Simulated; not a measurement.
Method: DFT PBE, scalar-relativistic, plane waves, PAW. Settings: cutoff 420 eV, Γ-centred meshes spaced at most about 0.3 Å⁻¹, and about 0.25 Å⁻¹ or finer for metals (2π included), Gaussian smearing. No spin polarisation.

These are static total energies at zero pressure.

Two relaxed structures of IrRu₄:

A.

```xyz
5
Lattice="1.3505 0.7797 11.0441 -1.3505 0.7797 11.0441 0.0000 -1.5595 11.0441" Properties=species:S:1:pos:R:3 pbc="T T T"
Ru    0.0000    0.0000    6.6323
Ru    0.0000    0.0000   26.4999
Ru    0.0000    0.0000   13.2841
Ru    0.0000    0.0000   19.8481
Ir    0.0000    0.0000    0.0000
```

B.

```xyz
10
Lattice="2.7270 0.0000 0.0000 -1.3635 2.3616 0.0000 0.0000 0.0000 21.5919" Properties=species:S:1:pos:R:3 pbc="T T T"
Ru    0.0000    1.5744   13.9972
Ru    0.0000    1.5744   18.3907
Ru    0.0000    1.5744    1.0749
Ru    0.0000    1.5744    9.7211
Ru    1.3635    0.7872   20.5170
Ru    1.3635    0.7872    3.2012
Ru    1.3635    0.7872    7.5948
Ru    1.3635    0.7872   11.8709
Ir    0.0000    1.5744    5.3980
Ir    1.3635    0.7872   16.1939
```

Task: Which is lower in energy, and by how much?

Result: B is lower, by 84 meV/atom. A has Ru and Ir ordered on fcc sites, space group R-3m (No. 166), 14.0 Å³/atom and no gap on its mesh; B has Ru and Ir ordered on hcp sites, space group P6_3/mmc (No. 194), 13.9 Å³/atom and no gap. In A, around Ru on its first site lie 12 Ru at 2.67–2.71 Å; Ru on its second site has 9 Ru at 2.67–2.70 Å and 3 Ir at 2.73 Å; Ir is surrounded by 6 Ir at 2.70 Å and 6 Ru at 2.73 Å. In B, Ru on its first site is surrounded by 9 Ru at 2.65–2.73 Å and 3 Ir at 2.70 Å; Ru on its second site has 12 Ru at 2.65–2.73 Å; Ir is surrounded by 6 Ru at 2.70 Å and 6 Ir at 2.73 Å. Both come from invented guesses.

These runs have no spin–orbit coupling, which can matter for Ir. Cells relaxed within their symmetry can be saddle points.
